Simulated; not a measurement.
```yaml
crystal:
  lattice:
    - [4.6784697168, 0.0, 0.0]
    - [0.0, 4.6784697168, 0.0]
    - [0.0, 0.0, 5.8952612731]
  atoms:
    - { symbol: Gd, position: [0.5, 0.0, 0.2368], spin: 7.0 }
    - { symbol: Gd, position: [0.0, 0.5, 0.7632], spin: 7.0 }
    - { symbol: P, position: [0.0, 0.0, 0.0] }
    - { symbol: P, position: [0.5, 0.5, 0.0] }
basis:
  ecutwfc: 420
  ecutrho_ratio: 4
kpoints:
  mp_grid: { grid: [3, 3, 3] }
hamiltonian:
  xc: pbe
  hubbard: { sites: [{ species: Gd, l: f, u_eff: 6.0 }] }
scf:
  occupations: { method: gaussian, width: 0.05 }
output:
  forces: true
  stress: true
  eigenvalues: true
  populations: true
  hubbard: { sites: [{ species: Gd, l: f }] }
magnetization:
  spin_polarized: true
```

Problem. What does this input ask for?

Solution. It asks for a single-point calculation of GdP with PBE+U (U_eff = 6 eV on Gd 4f) (scalar-relativistic), a cutoff of 420 eV (density cutoff 4 times that), a Γ-centred 3×3×3 mesh and Gaussian smearing of 0.05 eV, with collinear spin, starting moments 7.00, 7.00, 0.00, 0.00 μB on the atoms in order. Forces, stress and eigenvalues are wanted, and also Löwdin populations, the open shells' occupation matrices.

Problem. How large is the problem?

Solution. 46 valence electrons, 2547 plane waves at Γ, 16 symmetry operations and 6 irreducible k-points; it took 12 SCF iterations in all.

Launched as:
```sh
dft run input.yaml --threads 2 --pin off --max-ram 2662MiB --backend cpu --events-out ev --progress --plain --runs-dir out
```

Problem. About how long does the run take on 2 threads of Arm Neoverse V2 (shared host), and how much memory does it need?

Solution. About 4.2 s, with a peak of 0.42 GiB.

This is a trial structure: such lanthanide and actinide compounds mostly take the rock-salt structure.
